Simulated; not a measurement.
Computed with DFT PBE, scalar-relativistic, plane waves, PAW. All cells share a 420 eV cutoff and Γ-centred k meshes spaced at most about 0.3 Å⁻¹ (about 0.25 or finer for metals, 2π included). No spin polarisation.

Temperature and zero-point effects are left out.

Two forms of Sr2B3 were relaxed alike.

1.

Space group R32:H (No. 155). a = 6.193 Å, b = 6.193 Å, c = 10.786 Å, α = 90.00°, β = 90.00°, γ = 120.00°
```csv
atom,site,symmetry,x,y,z
Sr,6c,3.,0.3333,0.6667,0.8989
B,9e,.2,0.1808,0.6667,0.1667
```

2.

Space group C2/m (No. 12). a = 7.809 Å, b = 3.209 Å, c = 8.356 Å, α = 90.00°, β = 111.66°, γ = 90.00°
| atom | site | symmetry | x | y | z |
| --- | --- | --- | --- | --- | --- |
| Sr | 4i | m | 0.1030 | 0.5000 | 0.7597 |
| B | 2a | 2/m | 0.0000 | 0.0000 | 0.0000 |
| B | 4i | m | 0.7642 | 0.0000 | 0.5011 |

**Question.** Which form is favoured at zero pressure, and by what margin per atom?

**Answer.** Cell 1 is lower, by 60 meV/atom. Cell 1 has space group R32 (No. 155), 23.9 Å³/atom and no gap on its mesh; cell 2 has space group C2/m (No. 12), 19.5 Å³/atom and no gap. Counting B atoms around Sr (those within 1.25 times the shortest such distance or 1.15 times the sum of covalent radii), cell 1 has Sr 6 and cell 2 has Sr 9. Cell 1 holds B–B units of three or more atoms (shortest 1.64 Å); cell 2 holds B–B chains (shortest 1.62 Å). The lower one is the more open, so pressure narrows the difference. Even the lower one lies +0.40 eV/atom against the reference forms of the elements (uncorrected), so neither is stable at this level. Origin: cell 1, invented; cell 2, invented, then shaken at random and relaxed again. The lowest form computed isn't among them: it has space group P-4m2 (No. 115), 18.7 Å³/atom and lies 133 meV/atom below the best shown.

Cells relaxed within their symmetry can be saddle points. Some types were kept out of the candidates beforehand, so the set may lack a known form.
